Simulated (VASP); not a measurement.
# Settings for AlN: deformation potentials

AlN, P6_3mc (no. 186), 4 atoms in the cell. PBE, strained cells; PAW potentials Al, N (PBE set). VASP 6.6.1.

Wanted: gap against ln V within 0.1 eV.

The series start from Relative volume step: 0.02; Cutoff (eV): 500; k-point spacing (1/Å): 0.3. Each series keeps the choices made before it, and each single choice may use up half of a tolerance. Times cover all steps of a run.

## Relative volume step

| Relative volume step | Gap against ln V (eV) | Time (s) |
|---|---|---|
| 0.06 | -8.66 | 33 |
| 0.02 | -8.63 | 31 |
| 0.01 (reference) | -8.66 | 32 |

Chosen: 0.06, the loosest value from which every tighter one stays within half of the tolerance.

## Cutoff (eV)

| Cutoff (eV) | Gap against ln V (eV) | Time (s) |
|---|---|---|
| 300 | -8.47 | 29 |
| 500 | -8.66 | 33 |
| 640 (reference) | -8.66 | 42 |

Chosen: 500.

## k-point spacing (1/Å)

| k-point spacing (1/Å) | Gap against ln V (eV) | Time (s) |
|---|---|---|
| 0.7 | -8.66 | 30 |
| 0.3 | -8.66 | 33 |
| 0.2 (reference) | -8.66 | 41 |

Chosen: 0.7.

## All choices together

| Input | Gap against ln V (eV) |
|---|---|
| quick settings (naive) | -8.80 |
| chosen settings | -8.66 |
| reference settings throughout | -8.66 |

The tolerance is met.

## The input

INCAR.step1:
```
SYSTEM = AlN
PREC = Accurate ; ENCUT = 600
EDIFF = 1E-7 ; ISMEAR = 0
SIGMA = 0.05 ; ALGO = Normal
LREAL = .FALSE. ; LASPH = .TRUE.
NELM = 100 ; LWAVE = .FALSE.
LCHARG = .FALSE. ; IBRION = 2
NSW = 30 ; ISIF = 3
EDIFFG = -0.005 ; KPAR = 4
```

INCAR.step2, as INCAR.step1 but for:
```
- ENCUT = 600
- EDIFF = 1E-7
- NSW = 30
- ISIF = 3
+ ENCUT = 500
+ EDIFF = 1E-6
+ NSW = 15
```

KPOINTS.step1:
```
k-points
0
Gamma
  8 8 5
```

KPOINTS.step2:
```
Automatic mesh
0
Gamma
  4 4 2
  0 0 0
```

POSCAR.step1:
```
AlN
1.0
    3.1130000000      0.0000000000      0.0000000000
   -1.5565000000      2.6959370800      0.0000000000
    0.0000000000      0.0000000000      4.9810000000
Al N
2 2
Direct
    0.6666666700      0.3333333300      0.5000000000
    0.3333333300      0.6666666700      0.0000000000
    0.6666666700      0.3333333300      0.8800000000
    0.3333333300      0.6666666700      0.3800000000
```

POSCAR.step2:
```
AlN
1.0
    3.1281632943      0.0000000000      0.0000000000
   -1.5640816471      2.7090688780      0.0000000000
    0.0000000000      0.0000000000      5.0154932935
Al N
2 2
Direct
    0.6666666700      0.3333333300      0.4992253370
    0.3333333300      0.6666666700      0.9992253370
    0.6666666700      0.3333333300      0.8807746630
    0.3333333300      0.6666666700      0.3807746630
```

POSCAR.step3:
```
AlN
1.0
    3.1895154055      0.0000000000      0.0000000000
   -1.5947577027      2.7622013649      0.0000000000
    0.0000000000      0.0000000000      5.1138612729
Al N
2 2
Direct
    0.6666666700      0.3333333300      0.4992253370
    0.3333333300      0.6666666700      0.9992253370
    0.6666666700      0.3333333300      0.8807746630
    0.3333333300      0.6666666700      0.3807746630
```

POSCAR.step4:
```
AlN
1.0
    3.0643053089      0.0000000000      0.0000000000
   -1.5321526544      2.6537662405      0.0000000000
    0.0000000000      0.0000000000      4.9131075587
Al N
2 2
Direct
    0.6666666700      0.3333333300      0.4992253370
    0.3333333300      0.6666666700      0.9992253370
    0.6666666700      0.3333333300      0.8807746630
    0.3333333300      0.6666666700      0.3807746630
```

Commands (each step's output is kept before the next begins):
```
cat potpaw_PBE.64/Al/POTCAR potpaw_PBE.64/N/POTCAR > POTCAR
cp INCAR.step1 INCAR
cp KPOINTS.step1 KPOINTS
cp POSCAR.step1 POSCAR
mpirun -np 4 vasp_std > vasp.out
rm WAVECAR CHG
cp INCAR.step2 INCAR
cp KPOINTS.step2 KPOINTS
cp POSCAR.step2 POSCAR
mpirun -np 4 vasp_std > vasp.out
rm WAVECAR CHG
cp POSCAR.step3 POSCAR
mpirun -np 4 vasp_std > vasp.out
rm WAVECAR CHG
cp POSCAR.step4 POSCAR
mpirun -np 4 vasp_std > vasp.out
```

The chosen input took VASP 6.6.1 30 s on 4 cores (Intel Xeon 6975P-C (Granite Rapids)), a shared host.
